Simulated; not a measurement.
An input:

```yaml
crystal:
  lattice:
    - [-4.2434656663, 4.2434656663, 4.2434656663]
    - [4.2434656663, -4.2434656663, 4.2434656663]
    - [4.2434656663, 4.2434656663, -4.2434656663]
  atoms:
    - { symbol: Mn, position: [0.3643934694, 0.0, 0.0], spin: -1.519 }
    - { symbol: Mn, position: [0.60805556, 0.32071302, 0.0], spin: 0.198 }
    - { symbol: Mn, position: [0.60805556, 0.0, 0.32071302], spin: 0.198 }
    - { symbol: Mn, position: [0.8062337155, 0.628615885, 0.0], spin: -0.06 }
    - { symbol: Mn, position: [0.8062337155, 1.0, 0.628615885], spin: -0.06 }
    - { symbol: Mn, position: [0.8223821696, 0.1937662845, 0.1937662845], spin: -0.06 }
    - { symbol: Mn, position: [1.0, 0.3643934694, 0.0], spin: -1.519 }
    - { symbol: Mn, position: [0.32071302, 0.60805556, 1.0], spin: 0.198 }
    - { symbol: Mn, position: [1.0, 0.60805556, 0.32071302], spin: 0.198 }
    - { symbol: Mn, position: [0.628615885, 0.8062337155, 0.0], spin: -0.06 }
    - { symbol: Mn, position: [0.0, 0.8062337155, 0.628615885], spin: -0.06 }
    - { symbol: Mn, position: [0.1937662845, 0.8223821696, 0.1937662845], spin: -0.06 }
    - { symbol: Mn, position: [0.0, 0.0, 0.3643934694], spin: -1.519 }
    - { symbol: Mn, position: [1.0, 0.32071302, 0.60805556], spin: 0.198 }
    - { symbol: Mn, position: [0.32071302, 1.0, 0.60805556], spin: 0.198 }
    - { symbol: Mn, position: [1.0, 0.628615885, 0.8062337155], spin: -0.06 }
    - { symbol: Mn, position: [0.628615885, 0.0, 0.8062337155], spin: -0.06 }
    - { symbol: Mn, position: [0.1937662845, 0.1937662845, 0.8223821696], spin: -0.06 }
    - { symbol: Mn, position: [0.0, 0.0, 0.0], spin: 2.414 }
    - { symbol: Mn, position: [0.6356065306, 0.6356065306, 0.6356065306], spin: -1.519 }
    - { symbol: Mn, position: [0.39194444, 0.39194444, 0.71265746], spin: 0.198 }
    - { symbol: Mn, position: [0.71265746, 0.39194444, 0.39194444], spin: 0.198 }
    - { symbol: Mn, position: [0.39194444, 0.71265746, 0.39194444], spin: 0.198 }
    - { symbol: Mn, position: [0.67928698, 0.67928698, 0.28734254], spin: 0.198 }
    - { symbol: Mn, position: [0.28734254, 0.67928698, 0.67928698], spin: 0.198 }
    - { symbol: Mn, position: [0.67928698, 0.28734254, 0.67928698], spin: 0.198 }
    - { symbol: Mn, position: [0.371384115, 0.371384115, 0.1776178304], spin: -0.06 }
    - { symbol: Mn, position: [0.1776178304, 0.371384115, 0.371384115], spin: -0.06 }
    - { symbol: Mn, position: [0.371384115, 0.1776178304, 0.371384115], spin: -0.06 }
hamiltonian:
  xc: pbesol
  pseudopotentials:
    kind: paw
    paw:
      Mn: "pseudopotentials/Mn.paw"
basis:
  ecutwfc: 420
  fft_grid_basis: typed
kpoints:
  mp_grid: { grid: [4, 4, 4], shift: [0, 0, 0] }
magnetization:
  spin_polarized: true
scf:
  occupations: { method: fermi_dirac, width: 0.05 }
```

and its output:

```
Warning: the record states the generating functional pbe (its physics header spells it `PBE`), which answers neither for hamiltonian.xc's functional nor for the pbesol family's — results may be inconsistent (PPs are generated against a specific XC)
Engine: dft, aarch64-unknown-linux-gnu
Pseudopotentials: kind: paw
Pseudopotential: Mn, paw, valence charge 15, recommended cutoff 420 eV (normal) 
Functional definition: PBEsol
  exchange = pbesol_x
  correlation = pbesol_c
Crystal: 29 atoms, lattice volume = 305.648 Å³
Basis set: ecut = 420 eV, 5979 PW (Γ)
Bands: 268, of which v1, the nominal top of the filled ones, is band 218 counted from 1 (217 counted from 0)
Symmetry: 24 space group operations
Space group: I-43m (ITA 217), of the structure as read, at distance tolerance 6.7e-5 Å
Magnetic group: BNS 217.78 (UNI 1580), of the structure as read, at distance tolerance 6.7e-5 Å
k-points: 8 of 64 (time reversal used)
Non-local potential: Mn, projectors of the file, l = 0: 3, l = 1: 2, l = 2: 3, l = 3: 1
PAW form: soft (Blöchl's): semilocal exchange-correlation on the pseudo side does not see the compensation charge
PAW frozen core: Mn, regenerated for the run's functional, and the local potential with it (the file was generated under x = pbe(κ = 0.804, μ = 0.2195149727645171), c = pbe(β = 0.06672455060314922))
PAW one-centre angular grid: Mn, 590 points (default); XC on 64 Gauss nodes
Initial density: superposition of atomic densities (chi_scale 0.1, normalization cell)
Starting moments: Σ|m| = 11.586 μB on 29 of 29 sites
Initial wavefunctions: pseudopotential atomic-orbital guess
Functional: x = pbesol(κ = 0.804, μ = 0.12345679012345678), c = pbesol(β = 0.046)
SCF iter   1: F=—  HF=-112192.594667 eV  |F-HF|=—  |Δ(HF+E_count)|=         —  Δρ=7.70e-2 (↑7.65e-2 ↓7.70e-2)  dr2=4.81e1  dr2_m=3.84e-1  M=-1.684 μB ∫|m|=9.966 μB  β_m=0.30  ethr=3.10e-3  ⟨swp⟩=4.7  Hψ=13281  notcnv=0  defer=4
Mixer restart at iter 1: flushing history
spin=Collinear: Kerker preconditioning applied to the charge; magnetization (m = ρ↑ − ρ↓) channel mixes plain (no charge-response kernel on spin).
SCF iter   2: F=—  HF=-112175.063645 eV  |F-HF|=—  |Δ(HF+E_count)|=    1.75e1  Δρ=3.40e-2 (↑3.39e-2 ↓3.40e-2)  dr2=1.03e1  dr2_m=9.63e-2  M=-1.643 μB ∫|m|=10.321 μB  β_m=0.40  ethr=3.10e-3  ⟨swp⟩=3.0  Hψ=7484  notcnv=0  defer=254
SCF iter   3: F=—  HF=-112187.903479 eV  |F-HF|=—  |Δ(HF+E_count)|=    1.28e1  Δρ=1.02e-2 (↑9.98e-3 ↓1.02e-2)  dr2=9.48e-1  dr2_m=2.83e-2  M=-1.569 μB ∫|m|=10.618 μB  β_m=0.69  ethr=2.37e-3  ⟨swp⟩=2.8  Hψ=6534  notcnv=0  defer=246
SCF iter   4: F=—  HF=-112195.967754 eV  |F-HF|=—  |Δ(HF+E_count)|=    8.06e0  Δρ=6.63e-3 (↑5.13e-3 ↓6.63e-3)  dr2=2.63e-1  dr2_m=1.32e-2  M=-1.557 μB ∫|m|=10.853 μB  β_m=0.81  ethr=2.18e-4  ⟨swp⟩=4.5  Hψ=7798  notcnv=0  defer=174
SCF iter   5: F=—  HF=-112196.069719 eV  |F-HF|=—  |Δ(HF+E_count)|=         —  Δρ=7.67e-3 (↑7.67e-3 ↓4.31e-3)  dr2=1.50e-1  dr2_m=7.16e-2  M=-1.527 μB ∫|m|=11.497 μB  β_m=0.81  ethr=6.04e-5  ⟨swp⟩=3.3  Hψ=8639  notcnv=0  defer=174
Mixer restart at iter 5: flushing history
SCF iter   6: F=—  HF=-112196.062414 eV  |F-HF|=—  |Δ(HF+E_count)|=   7.31e-3  Δρ=9.64e-3 (↑3.88e-3 ↓9.64e-3)  dr2=2.68e-1  dr2_m=7.41e-2  M=-1.807 μB ∫|m|=11.990 μB  β_m=0.74  ethr=3.45e-5  ⟨swp⟩=3.4  Hψ=8731  notcnv=0  defer=169
SCF iter   7: F=—  HF=-112196.049366 eV  |F-HF|=—  |Δ(HF+E_count)|=   1.30e-2  Δρ=3.00e-3 (↑3.00e-3 ↓1.68e-3)  dr2=2.82e-2  dr2_m=8.60e-3  M=-1.636 μB ∫|m|=11.949 μB  β_m=0.77  ethr=3.45e-5  ⟨swp⟩=3.2  Hψ=8737  notcnv=0  defer=174
SCF iter   8: F=—  HF=-112196.047365 eV  |F-HF|=—  |Δ(HF+E_count)|=   2.00e-3  Δρ=1.78e-3 (↑1.55e-3 ↓1.78e-3)  dr2=3.99e-3  dr2_m=6.27e-3  M=-1.730 μB ∫|m|=12.297 μB  β_m=0.74  ethr=6.48e-6  ⟨swp⟩=2.3  Hψ=7566  notcnv=0  defer=168
SCF iter   9: F=—  HF=-112196.044848 eV  |F-HF|=—  |Δ(HF+E_count)|=   2.52e-3  Δρ=5.45e-4 (↑5.45e-4 ↓3.97e-4)  dr2=6.90e-4  dr2_m=3.93e-4  M=-1.738 μB ∫|m|=12.431 μB  β_m=0.87  ethr=9.17e-7  ⟨swp⟩=2.0  Hψ=8184  notcnv=0  defer=168
SCF iter  10: F=—  HF=-112196.045111 eV  |F-HF|=—  |Δ(HF+E_count)|=   2.62e-4  Δρ=3.72e-4 (↑3.72e-4 ↓3.10e-4)  dr2=6.06e-4  dr2_m=1.90e-4  M=-1.739 μB ∫|m|=12.527 μB  β_m=0.85  ethr=1.59e-7  ⟨swp⟩=2.0  Hψ=7847  notcnv=0  defer=168
SCF iter  11: F=—  HF=-112196.045089 eV  |F-HF|=—  |Δ(HF+E_count)|=   2.22e-5  Δρ=2.59e-4 (↑2.59e-4 ↓1.53e-4)  dr2=4.27e-4  dr2_m=3.39e-5  M=-1.745 μB ∫|m|=12.578 μB  β_m=0.75  ethr=1.39e-7  ⟨swp⟩=2.0  Hψ=7685  notcnv=0  defer=168
SCF iter  12: F=—  HF=-112196.045032 eV  |F-HF|=—  |Δ(HF+E_count)|=   5.61e-5  Δρ=9.09e-5 (↑9.09e-5 ↓6.08e-5)  dr2=4.43e-5  dr2_m=3.10e-6  M=-1.749 μB ∫|m|=12.613 μB  β_m=0.87  ethr=9.82e-8  ⟨swp⟩=2.0  Hψ=6761  notcnv=0  defer=168
SCF iter  13: F=—  HF=-112196.045056 eV  |F-HF|=—  |Δ(HF+E_count)|=   2.32e-5  Δρ=3.14e-5 (↑2.99e-5 ↓3.14e-5)  dr2=6.66e-6  dr2_m=1.00e-6  M=-1.746 μB ∫|m|=12.597 μB  β_m=0.94  ethr=1.02e-8  ⟨swp⟩=2.0  Hψ=5928  notcnv=0  defer=168
SCF iter  14: F=—  HF=-112196.045057 eV  |F-HF|=—  |Δ(HF+E_count)|=   1.19e-6  Δρ=1.76e-5 (↑1.76e-5 ↓6.73e-6)  dr2=6.95e-7  dr2_m=2.77e-7  M=-1.745 μB ∫|m|=12.598 μB  β_m=0.97  ethr=1.53e-9  ⟨swp⟩=2.0  Hψ=6828  notcnv=0  defer=168
SCF iter  15: F=—  HF=-112196.045057 eV  |F-HF|=—  |Δ(HF+E_count)|=   2.98e-8  Δρ=1.24e-5 (↑5.93e-6 ↓1.24e-5)  dr2=9.04e-7  dr2_m=4.06e-8  M=-1.745 μB ∫|m|=12.599 μB  β_m=0.85  ethr=1.60e-10  ⟨swp⟩=2.0  Hψ=7671  notcnv=0  defer=168
SCF iter  16: F=—  HF=-112196.045057 eV  |F-HF|=—  |Δ(HF+E_count)|=   4.44e-9  Δρ=4.89e-6 (↑3.54e-6 ↓4.89e-6)  dr2=1.18e-7  dr2_m=1.80e-8  M=-1.745 μB ∫|m|=12.600 μB  β_m=0.90  ethr=1.60e-10  ⟨swp⟩=2.0  Hψ=5928  notcnv=0  defer=168
SCF iter  17: F=—  HF=-112196.045057 eV  |F-HF|=—  |Δ(HF+E_count)|=   3.87e-9  Δρ=2.55e-6 (↑2.55e-6 ↓1.81e-6)  dr2=1.94e-8  dr2_m=6.44e-9  M=-1.745 μB ∫|m|=12.600 μB  β_m=0.89  ethr=2.71e-11  ⟨swp⟩=2.0  Hψ=6800  notcnv=0  defer=168
SCF iter  18: F=-112196.045057 eV  HF=-112196.045057 eV  |F-HF|=6.06e-8  |Δ(HF+E_count)|=   4.85e-9  Δρ=1.80e-6 (↑1.77e-6 ↓1.80e-6)  dr2=6.29e-8  dr2_m=9.64e-11  M=-1.745 μB ∫|m|=12.600 μB  ethr=4.47e-12  ⟨swp⟩=7.9  Hψ=14144  notcnv=0
SCF 1 converged in 18 iterations: F = -112196.045057 eV  dr2 = 6.29e-8
SCF converged after 18 iterations
Magnetization: -1.7451 μB (216.6275 up, 218.3725 down)
Absolute magnetization: 12.8380 μB (∫|ρ↑−ρ↓|, with the PAW one-centre terms)
Spin contamination: 4.3207 ħ² per cell (⟨S²⟩ above its minimum at these occupations)
Per-site moments (μB) at R_I (Å): [(-1.4898456916756895, 1.0061437549984142), (0.2014325095482513, 0.9265660940993781), (0.2014325095482507, 0.9265660940993781), (-0.055801519869717854, 0.8793792222969803), (-0.05580151986971804, 0.8793792222969803), (-0.05580151986971794, 0.8793792222969808), (-1.4898456916756901, 1.0061437549984142), (0.20143250954825112, 0.9265660940993781), (0.20143250954825084, 0.9265660940993781), (-0.0558015198697184, 0.8793792222969803), (-0.05580151986971806, 0.8793792222969803), (-0.05580151986971816, 0.8793792222969808), (-1.4898456916756886, 1.0061437549984142), (0.20143250954825098, 0.9265660940993781), (0.2014325095482506, 0.9265660940993781), (-0.05580151986971823, 0.8793792222969803), (-0.05580151986971795, 0.8793792222969803), (-0.055801519869718014, 0.8793792222969808), (2.4117739981769772, 1.0825684039720513), (-1.4898456916756895, 1.0061437549984142), (0.20143250954825087, 0.9265660940993781), (0.2014325095482508, 0.9265660940993781), (0.20143250954825048, 0.9265660940993781), (0.20143250954825084, 0.9265660940993781), (0.2014325095482513, 0.9265660940993781), (0.20143250954825104, 0.9265660940993781), (-0.055801519869718166, 0.8793792222969808), (-0.05580151986971812, 0.8793792222969808), (-0.055801519869717875, 0.8793792222969808)]
Free energy (F): -112196.045057 eV
Harris-Foulkes:  -112196.045057 eV  (|F-HF|=6.06e-8)
Internal energy: -112195.791205 eV  (E = F + TS)
E sigma→0 (E₀):  -112195.918131 eV
Entropy (-TS):   -0.253851 eV (-8.753 meV/atom)
Fermi energy:    20.692312 eV
--- Per-component energies (eV) ---
  E_band       = -4414.215247
  E_kinetic    = 8974.538416
  E_local      = -45072.145836  (includes V_loc(G=0)·N_el)
  E_nonlocal   = 6891.726379
  E_hartree    = 18776.639267
  E_xc         = -3352.141311
  E_vxc        = -4312.896581  (∫ρ·V_xc dr)
  E_paw        = -36724.453602  (= ΣΔE_a)
  E_vpaw       = -8448.706806  (= ΣTr[D̂ρ^β])
  E_aug_tail   = -0.000272  (compensation charges beyond the density's cutoff)
  E_ewald      = -61694.874105
  E_core_change = 4.919859  (= ΣΔE_core)
  E_smearing   = -0.253851  (= −TS)
  E_closure    = -0.000000  (closes the sum)
  Σ components = -112196.045057   (vs F -112196.045057, Δ=0.00e0)
```

Timing: the run behind this (29 atoms in its input) took 2.6 min of wall time on 8 threads (processor not recorded). The program was a development build.
